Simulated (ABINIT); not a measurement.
Here is an ABINIT 10.8.3 (patched build) calculation.

The input run.abi:

```
# Pseudopotentials
pp_dirpath "./"
pseudos "Li.GGA_PBE-JTH.xml, Sb.GGA_PBE-JTH.xml"

# Structure
acell 4.16156724 4.1615672405 4.39210204 Angstrom
rprim
     1.0000000000     0.0000000000     0.0000000000
    -0.4999999999     0.8660254038     0.0000000000
     0.0000000000     0.0000000000     1.0000000000
ntypat 2
znucl 3 51
natom 4
typat 1 1 1 2
xred
     0.0000000000     0.0000000000     0.5000000000
     0.3333333300     0.6666666700     0.0000000000
     0.6666666700     0.3333333300     0.0000000000
     0.0000000000     0.0000000000     0.0000000000
chkprim 0
chksymtnons 0
tolsym 1.0e-6

# Plane-wave basis
ecut 15.0
pawecutdg 30.0

# k points
kptopt 1
ngkpt 7 7 6
nshiftk 1
shiftk 0.0 0.0 0.0

# Exchange and correlation
ixc 11

# Bands and occupations
nband 16
occopt 3
tsmear 0.05 eV

# SCF cycle
nstep 100
tolvrs 1.0e-9

# Output
iomode 3
prtwf 0
prtden 0
prteig 0
prtebands 0
enunit 1

# Relaxation
ionmov 2
ntime 60
tolmxf 0.0002
optcell 2
dilatmx 1.15
ecutsm 0.5
chkdilatmx 0
```

Potentials or basis: JTH PAW PBE v2.0.

The run is started by

```console
$ abinit run.abi > log 2>&1
```

**Question.** Predict the band gap on the k mesh.

**Answer.** 1.01 eV, indirect (least direct gap 1.33 eV).

Caveat: spin-orbit coupling is left out, which moves the levels of the heavy elements; an odd mesh through Γ misses points on the zone boundary, where band edges often lie. A hybrid or GW would open this gap; PBE tends to underestimate it.

Time and hardware: the PBE cell relaxation behind this (4 atoms in its input) took 4 min (wall time) on one thread of Arm Neoverse V2. The host was shared with other jobs, which can slow a run.
